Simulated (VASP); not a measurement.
Input of a VASP 6.6.1 run:

Contents of INCAR:

```
PREC     = Accurate       # precision mode
ENCUT    = 520            # plane-wave cutoff, eV
EDIFF    = 1E-6           # SCF threshold, eV
ISMEAR   = 0              # smearing method
SIGMA    = 0.1            # smearing width, eV
LREAL    = False          # projectors in reciprocal space
LASPH    = True           # aspherical terms in the spheres
NELM     = 100            # most SCF steps
ALGO     = Normal         # electronic algorithm
ISIF     = 2              # what is computed and relaxed
LWAVE    = False          # write WAVECAR
LCHARG   = True           # write CHGCAR
LDIPOL   = True         
IDIPOL   = 3            
DIPOL    = 0.5 0.5 0.257
GGA      = PE             # functional
IVDW     = 12             # dispersion correction
LELF     = True           # ELF
LVHAR    = True         
LVACPOTAV= True         
NBANDS   = 16             # bands
```

File KPOINTS:

```
Automatic mesh
0
Gamma
  9 9 1
```

Contents of POSCAR:

```
SiGe
1.0
    3.9205605130      0.0000000000      0.0000000000
   -1.9602802565      3.3953050013      0.0000000000
    0.0000000000      0.0000000000     18.6764418172
Si Ge
1 1
Direct
    0.3333333333      0.6666666667      0.2724405943
    0.6666666667      0.3333333333      0.2409452531
```

Potentials or basis: VASP PAW PBE potentials, release 64 (Si, Ge_d).

Command:

```sh
$ cat potpaw_PBE.64/Si/POTCAR potpaw_PBE.64/Ge_d/POTCAR > POTCAR
$ mpirun -np 1 vasp_std > vasp.out
```

**Question.** Estimate the ionisation potential of the upper face.

**Answer.** 4.58 eV.

**Question.** What does it give for the dispersion energy per atom?

**Answer.** -0.173 eV.

**Question.** Estimate the band gap on the k mesh.

**Answer.** 0.01 eV, direct.

Forces on the atoms (eV/Å):
```
Si   0.000  0.000 -0.007
Ge   0.000  0.000  0.007
```

Cost: the PBE+D3(BJ) single point behind this (2 atoms in its input) took 44 s on one MPI rank of AMD EPYC 9R45 (Zen 5). The host was shared with other jobs, which can slow a run.
